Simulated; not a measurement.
## Computed properties of PbTe (honeycomb monolayer)

All numbers come from an electronic-structure code. Values at 0 K without nuclear motion; no magnetic order is allowed, and the phase may be a hypothetical one.

Structure: a free-standing honeycomb monolayer of PbTe, at its r2SCAN minimum. The sheet's in-plane cell has a = 4.288 Å, b = 4.288 Å (γ = 120.0°), and its outermost atoms lie 1.68 Å apart along the normal. Pb has 3 Te at 2.99 Å; Te has 3 Pb at 2.99 Å.

```yaml
crystal:
  lattice:
    - [4.28777, 0.00000, 0.00000]
    - [-2.14388, 3.71332, 0.00000]
    - [0.00000, 0.00000, 27.15819]
  atoms:
    - { symbol: Pb, position: [0.33333, 0.66667, 0.27105] }
    - { symbol: Te, position: [0.66667, 0.33333, 0.33282] }
```
Periodic in the plane only; c spans the vacuum.

Band edges at fixed r2SCAN geometry:
```tsv
level	k mesh	gap (eV)	kind	edges	least direct gap (eV)
LDA	12×12×1	1.57	direct	Γ	1.57
PBE	12×12×1	1.66	direct	Γ	1.66
PBE+SOC	12×12×1	1.14	direct	Γ	1.14
r2SCAN	12×12×1	2.05	direct	Γ	2.05
r2SCANh	6×6×1	2.47	direct	Γ	2.47
HSE06	6×6×1	2.26	direct	Γ	2.26
HSE06+SOC	6×6×1	1.66	direct	Γ	1.66
PBE0	6×6×1	2.88	direct	Γ	2.88
r2SCAN0	6×6×1	3.12	direct	Γ	3.12
```
PBE: smearing of 0.02 eV; the others have fixed occupations.
Wave cutoffs: 420 eV, 500 eV (r2SCAN, r2SCANh, r2SCAN0).

With HSE06 the gap is 2.26 eV and direct, at Γ. Spin-orbit coupling changes the PBE gap by -0.52 eV, to 1.14 eV. Spin-orbit coupling changes the HSE06 gap by -0.60 eV, to 1.66 eV.

r2SCAN covers 65 % of the step from PBE to HSE06. For gaps to 0.1 eV, spin-orbit coupling (up to 0.60 eV here) has to be included. All these functionals give a gap of the same kind, direct.

Only the levels marked +SOC include spin-orbit coupling.

The meshes of the hybrids are coarse, so their gaps aren't converged to the digits shown.

Timing: 11 timed runs behind this (inputs of 2 atoms) took 8 to 74 s of wall time each (median 47 s), on 2 threads of AMD EPYC 7R13 (Zen 3), plus one NVIDIA H100 GPU for 8 of the runs. For example: LDA single point, 8 s on 2 threads; r2SCAN relaxation, 38 s on one NVIDIA H100 GPU, with 2 threads; r2SCANh single point, 57 s on one NVIDIA H100 GPU, with 2 threads; PBE0 single point, 67 s on one NVIDIA H100 GPU, with 2 threads. This isn't a like-for-like benchmark. The hosts were shared with other jobs. The program was a development build.
